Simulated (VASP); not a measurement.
# A vacancy on the O site in a supercell of SiO2, part 2 of 14

How easily does a vacancy on the O site form in SiO2? The host is relaxed first, then a supercell is run with and without the defect. The start is a computed cell from the Materials Project.

VASP 6.6.1, plane waves and PAW; the level of theory is named at each step.

So far. Step 2 (Relaxing the host crystal): The run ended after 23 ionic steps, 0.073 eV below its first step, once forces and stress met EDIFFG = -0.03. The relaxed cell has a = 5.040, c = 5.500 Å (conventional setting).

## (3) Relax the host again, on a new basis

Level of this step: PBE; plane waves and PAW (Si, O) (VASP).

The volume changed by more than 5 %, so the plane waves of the start no longer fit; a second relaxation removes that error.

INCAR reads:

```
SYSTEM = SiO2
PREC = Normal
ENCUT = 520
EDIFF = 1E-05
NELM = 120
ISMEAR = 0
SIGMA = 0.05
LREAL = Auto
ALGO = Fast
GGA = PE
NBANDS = 33
LORBIT = 11
LWAVE = .FALSE.
LCHARG = .FALSE.
IBRION = 2
NSW = 30
ISIF = 3
EDIFFG = -0.03
POTIM = 0.4
```

POSCAR reads:

```
SiO2
1.0
    5.0398976581      0.0000000000      0.0000000000
   -2.5199488290      4.3646794044      0.0000000000
    0.0000000000      0.0000000000      5.5000462445
Si O
3 6
Direct
    0.4773873501      0.0000000000      0.6666666667
    0.5226126499      0.5226126499      0.0000000000
    1.0000000000      0.4773873501      0.3333333333
    0.7462435741      0.1613237999      0.4628109121
    0.8386762001      0.5849197742      0.1294775788
    0.4150802258      0.2537564259      0.7961442454
    0.2537564259      0.4150802258      0.2038557546
    0.5849197742      0.8386762001      0.8705224212
    0.1613237999      0.7462435741      0.5371890879
```

KPOINTS reads:

```
Automatic mesh
0
Gamma
3 3 3
0 0 0
```

The projector-augmented-wave data sets are Si and O (PBE family, release 64).

On the command line:

```console
$ export OMP_NUM_THREADS=5
$ mpirun -np 1 vasp_std
```

Log:

```text
[... set-up lines as in an earlier step ...]
 entering main loop
       N       E                     dE             d eps       ncg     rms          rms(c)
DAV:   1     0.288888804293E+03    0.28889E+03   -0.25065E+04   462   0.134E+03
DAV:   2    -0.607301186273E+02   -0.34962E+03   -0.33679E+03   590   0.306E+02
DAV:   3    -0.803659558941E+02   -0.19636E+02   -0.19563E+02   588   0.783E+01
DAV:   4    -0.805929755577E+02   -0.22702E+00   -0.22675E+00   580   0.938E+00
DAV:   5    -0.805967956018E+02   -0.38200E-02   -0.38184E-02   580   0.119E+00    0.248E+01
RMM:   6    -0.709011124503E+02    0.96957E+01   -0.33716E+01   462   0.286E+01    0.104E+01
RMM:   7    -0.711258563517E+02   -0.22474E+00   -0.35751E+00   462   0.856E+00    0.481E+00
RMM:   8    -0.711242639922E+02    0.15924E-02   -0.31118E-01   462   0.373E+00    0.924E-01
RMM:   9    -0.711370833159E+02   -0.12819E-01   -0.68169E-02   462   0.163E+00    0.472E-01
RMM:  10    -0.711426760057E+02   -0.55927E-02   -0.47775E-02   462   0.105E+00    0.375E-01
RMM:  11    -0.711400033056E+02    0.26727E-02   -0.10293E-02   462   0.570E-01    0.228E-02
RMM:  12    -0.711402641247E+02   -0.26082E-03   -0.23080E-03   462   0.276E-01    0.675E-02
RMM:  13    -0.711402259233E+02    0.38201E-04   -0.32348E-04   494   0.795E-02    0.396E-02
RMM:  14    -0.711402007758E+02    0.25148E-04   -0.92928E-05   438   0.476E-02    0.147E-02
RMM:  15    -0.711402018368E+02   -0.10610E-05   -0.12493E-05   310   0.160E-02
   1 F= -.71140202E+02 E0= -.71140202E+02  d E =-.711402E+02
 curvature:   0.00 expect dE= 0.000E+00 dE for cont linesearch  0.000E+00
 trial: gam= 0.00000 g(F)=  0.400E-04 g(S)=  0.357E-03 ort = 0.000E+00 (trialstep = 0.100E+01)
 search vector abs. value=  0.397E-03
 reached required accuracy - stopping structural energy minimisation
```

Wall time 8 s (1 × NVIDIA H100 80GB HBM3, 81559 MiB with 1 MPI rank of AMD EPYC 7R13 (Zen 3), card shared with another run, shared host); peak memory 1.7 GiB.

OUTCAR, selected parts (step 3):

```text
  LATTYP: Found a hexagonal cell.
 ALAT       =     5.0398976581
 C/A-ratio  =     1.0913011767

 Found      7 irreducible k-points:

   dimension x,y,z NGX =    28 NGY =   28 NGZ =   32
   dimension x,y,z NGXF=    56 NGYF=   56 NGZF=   64

   ENCUT  =  520.0 eV  38.22 Ry    6.18 a.u.   9.37  9.37 10.23*2*pi/ulx,y,z

   NELECT =      48.0000    total number of electrons

 E-fermi :   0.8779

 k-point     1 :       0.0000    0.0000    0.0000
  band No.  band energies     occupation
    ...
     20      -0.3414      2.00000
     21      -0.3414      2.00000
     22       0.1068      2.00000
     23       0.2533      2.00000
     24       0.2533      2.00000
     25       6.2517      0.00000
     26       9.6513      0.00000
     27       9.6516      0.00000
     28       9.8835      0.00000
     29       9.8840      0.00000
    ...

 k-point     2 :       0.3333    0.0000    0.0000
  band No.  band energies     occupation
    ...
     20      -0.4752      2.00000
     21      -0.3838      2.00000
     22      -0.2139      2.00000
     23       0.3537      2.00000
     24       0.5203      2.00000
     25       7.6115      0.00000
     26       9.4683      0.00000
     27       9.7239      0.00000
     28      10.2237      0.00000
     29      10.4928      0.00000
    ...

  Total       -0.1684836     -0.1684836      0.1629697     -0.0000000     -0.0000000      0.0000000
  in kB       -2.2311448     -2.2311448      2.1581278     -0.0000000     -0.0000000      0.0000000
  external PRESSURE =      -0.7680540 kB  Pullay stress =       0.0000000 kB

  energy-cutoff  :      520.00
  volume of cell :      120.99
      direct lattice vectors                 reciprocal lattice vectors
     5.039897658  0.000000000  0.000000000     0.198416727  0.114555951 -0.000000000
    -2.519948829  4.364679404  0.000000000     0.000000000  0.229111902  0.000000000
     0.000000000  0.000000000  5.500046245     0.000000000 -0.000000000  0.181816653

 POSITION                                       TOTAL-FORCE (eV/Angst)
 -----------------------------------------------------------------------------------
      2.40598      0.00000      3.66670         0.003131     -0.000000     -0.000000
      1.31696      2.28104      0.00000        -0.001566     -0.002712     -0.000000
     -1.20299      2.08364      1.83335        -0.001566      0.002712     -0.000000
      3.35446      0.70413      2.54548        -0.006369      0.003666      0.010665
      2.75287      2.55299      0.71213         0.000010     -0.007349      0.010665
      1.45251      1.10757      4.37883         0.006360      0.003683      0.010665
      0.23293      1.81169      1.12122         0.000010      0.007349     -0.010665
      0.83451      3.66055      4.78791        -0.006369     -0.003666     -0.010665
     -1.06744      3.25711      2.95456         0.006360     -0.003683     -0.010665
 -----------------------------------------------------------------------------------
    total drift:                               -0.000070     -0.000124      0.000000

  FREE ENERGIE OF THE ION-ELECTRON SYSTEM (eV)
  ---------------------------------------------------
  free  energy   TOTEN  =       -71.1402018368 eV

  energy  without entropy=      -71.1402018368  energy(sigma->0) =      -71.14020184

 total charge
# of ion       s       p       d       tot
------------------------------------------
    1        0.635   0.975   0.000   1.610
    2        0.635   0.975   0.000   1.610
    3        0.635   0.975   0.000   1.610
    4        1.547   3.688   0.000   5.235
    5        1.547   3.688   0.000   5.235
    6        1.547   3.688   0.000   5.235
    7        1.547   3.688   0.000   5.235
    8        1.547   3.688   0.000   5.235
    9        1.547   3.688   0.000   5.235
--------------------------------------------------
tot         11.185  25.054   0.000  36.239

[... 5 parts as in an earlier step ...]

[... 6 further parts left out ...]
```

Little changed from the start: no atom moved by 0.005 Å and no cell edge by 0.1 %.

This step gave:

```yaml
electronic_cycles: 15
free_energy_toten: -71.1402 eV
fermi_energy: 0.8779 eV
```

The start already met the threshold, so nothing moved.

## (4) The perfect supercell

System of this step: SiO2. The cell holds 72 atoms: 24 Si and 48 O. Cell: a = 10.080 Å, b = 10.080 Å, c = 11.000 Å, α = 90.0°, β = 90.0°, γ = 120.0°. It derives from SiO2.

The same cell, mesh and cutoff without the defect give the energy to subtract and, in a gapped host, the band edges to count from, so that most errors cancel.

INCAR reads:

```
SYSTEM = SiO2
PREC = Normal
ENCUT = 400
EDIFF = 1E-05
NELM = 120
ISMEAR = 0
SIGMA = 0.05
LREAL = Auto
ALGO = Fast
GGA = PE
NBANDS = 242
LORBIT = 11
LWAVE = .FALSE.
LCHARG = .FALSE.
```

POSCAR reads:

```
SiO2
1.0
   10.0797953162      0.0000000000      0.0000000000
   -5.0398976580      8.7293588088      0.0000000000
    0.0000000000      0.0000000000     11.0000924890
Si O
24 48
Direct
    0.2386936750      0.0000000000      0.3333333334
    0.2386936750      0.0000000000      0.8333333333
    0.2386936750      0.5000000000      0.3333333334
    0.2386936750      0.5000000000      0.8333333333
    0.7386936751      0.0000000000      0.3333333334
    0.7386936751      0.0000000000      0.8333333333
    0.7386936751      0.5000000000      0.3333333334
    0.7386936751      0.5000000000      0.8333333333
    0.2613063250      0.2613063250      0.0000000000
    0.2613063250      0.2613063250      0.5000000000
    0.2613063249      0.7613063249      0.0000000000
    0.2613063249      0.7613063249      0.5000000000
    0.7613063250      0.2613063250      0.0000000000
    0.7613063250      0.2613063250      0.5000000000
    0.7613063250      0.7613063249      0.0000000000
    0.7613063250      0.7613063249      0.5000000000
    0.0000000000      0.2386936750      0.1666666666
    0.0000000000      0.2386936750      0.6666666666
    0.0000000000      0.7386936751      0.1666666666
    0.0000000000      0.7386936751      0.6666666666
    0.5000000000      0.2386936750      0.1666666666
    0.5000000000      0.2386936750      0.6666666666
    0.5000000000      0.7386936751      0.1666666666
    0.5000000000      0.7386936751      0.6666666666
    0.3731217870      0.0806619000      0.2314054560
    0.3731217870      0.0806619000      0.7314054560
    0.3731217871      0.5806619000      0.2314054560
    0.3731217871      0.5806619000      0.7314054560
    0.8731217870      0.0806619000      0.2314054560
    0.8731217870      0.0806619000      0.7314054560
    0.8731217870      0.5806619000      0.2314054560
    0.8731217870      0.5806619000      0.7314054560
    0.4193381000      0.2924598871      0.0647387894
    0.4193381000      0.2924598871      0.5647387894
    0.4193381000      0.7924598871      0.0647387894
    0.4193381000      0.7924598871      0.5647387894
    0.9193381000      0.2924598871      0.0647387894
    0.9193381000      0.2924598871      0.5647387894
    0.9193381000      0.7924598871      0.0647387894
    0.9193381000      0.7924598871      0.5647387894
    0.2075401129      0.1268782130      0.3980721227
    0.2075401129      0.1268782130      0.8980721227
    0.2075401129      0.6268782130      0.3980721227
    0.2075401129      0.6268782130      0.8980721227
    0.7075401129      0.1268782130      0.3980721227
    0.7075401129      0.1268782130      0.8980721227
    0.7075401129      0.6268782130      0.3980721227
    0.7075401129      0.6268782130      0.8980721227
    0.1268782129      0.2075401129      0.1019278773
    0.1268782129      0.2075401129      0.6019278773
    0.1268782130      0.7075401129      0.1019278773
    0.1268782130      0.7075401129      0.6019278773
    0.6268782129      0.2075401129      0.1019278773
    0.6268782129      0.2075401129      0.6019278773
    0.6268782130      0.7075401129      0.1019278773
    0.6268782130      0.7075401129      0.6019278773
    0.2924598871      0.4193381000      0.4352612106
    0.2924598871      0.4193381000      0.9352612106
    0.2924598871      0.9193381000      0.4352612106
    0.2924598871      0.9193381000      0.9352612106
    0.7924598871      0.4193381000      0.4352612106
    0.7924598871      0.4193381000      0.9352612106
    0.7924598871      0.9193381000      0.4352612106
    0.7924598871      0.9193381000      0.9352612106
    0.0806618999      0.3731217870      0.2685945440
    0.0806618999      0.3731217870      0.7685945440
    0.0806619000      0.8731217870      0.2685945440
    0.0806619000      0.8731217870      0.7685945440
    0.5806618999      0.3731217870      0.2685945440
    0.5806618999      0.3731217870      0.7685945440
    0.5806618999      0.8731217870      0.2685945440
    0.5806618999      0.8731217870      0.7685945440
```

KPOINTS reads:

```
Automatic mesh
0
Gamma
2 2 1
0 0 0
```

Log:

```text
[banner, memory and clock lines left out]
running    1 mpi-ranks, on    1 nodes
 distrk:  each k-point on    1 cores,    1 groups
 distr:  one band on    1 cores,    1 groups
 Offloading initialized ...    1 GPUs detected
 POSCAR found type information on POSCAR SiO
 POSCAR found :  2 types and      72 ions
 LDA part: xc-table for (Slater+PW92), standard interpolation
 POSCAR, INCAR and KPOINTS ok, starting setup
 FFT: planning ... GRIDC
 FFT: planning ... GRID_SOFT
 FFT: planning ... GRID
 WAVECAR not read
 entering main loop
       N       E                     dE             d eps       ncg     rms          rms(c)
DAV:   1     0.227333790802E+04    0.22733E+04   -0.17498E+05   984   0.119E+03
DAV:   2    -0.451339938400E+03   -0.27247E+04   -0.26609E+04  1156   0.317E+02
DAV:   3    -0.640859853479E+03   -0.18952E+03   -0.18852E+03  1160   0.904E+01
DAV:   4    -0.644017884397E+03   -0.31580E+01   -0.31479E+01  1152   0.123E+01
DAV:   5    -0.644098146579E+03   -0.80262E-01   -0.80152E-01  1160   0.180E+00    0.696E+01
RMM:   6    -0.568006414110E+03    0.76092E+02   -0.28884E+02  1055   0.311E+01    0.307E+01
RMM:   7    -0.570104985467E+03   -0.20986E+01   -0.37001E+01  1142   0.992E+00    0.130E+01
RMM:   8    -0.570033294094E+03    0.71691E-01   -0.28798E+00  1146   0.397E+00    0.347E+00
RMM:   9    -0.570176201642E+03   -0.14291E+00   -0.69455E-01  1152   0.202E+00    0.138E+00
RMM:  10    -0.570207578890E+03   -0.31377E-01   -0.52161E-01  1168   0.127E+00    0.103E+00
RMM:  11    -0.570190792722E+03    0.16786E-01   -0.13023E-01  1158   0.731E-01    0.181E-01
RMM:  12    -0.570193049913E+03   -0.22572E-02   -0.20719E-02  1187   0.298E-01    0.291E-01
RMM:  13    -0.570191371186E+03    0.16787E-02   -0.64040E-03  1194   0.129E-01    0.860E-02
RMM:  14    -0.570191450590E+03   -0.79404E-04   -0.14624E-03  1292   0.537E-02    0.546E-02
RMM:  15    -0.570191610857E+03   -0.16027E-03   -0.27934E-04  1167   0.320E-02    0.891E-02
RMM:  16    -0.570191423093E+03    0.18776E-03   -0.75251E-04  1168   0.515E-02    0.997E-03
RMM:  17    -0.570191430675E+03   -0.75818E-05   -0.77374E-05  1108   0.176E-02
   1 F= -.57019143E+03 E0= -.57019143E+03  d E =-.129213E-18
```

It took 18 s on 1 × NVIDIA H100 80GB HBM3, 81559 MiB with 1 MPI rank; peak memory 1.9 GiB.

[end of part 2 of 14]

[Lines on the potential files, build, host, timing and source positions are cut from VASP's logs without a mark.]

[Logs are printed without paths, hosts, clocks, repeated set-up lines and the standing remarks that a program may print on its own settings, such as how far it seeks lower states.]

[Hosts, paths, dates, database ids (printed as entryN), source tags and the programs' standing remarks are cut or masked in the printed files.]

[In band tables of VASP the shares of atoms and orbitals are scaled to a sum of 1 inside the atoms' spheres.]

[Runs that stopped without an error message from VASP are left out.]
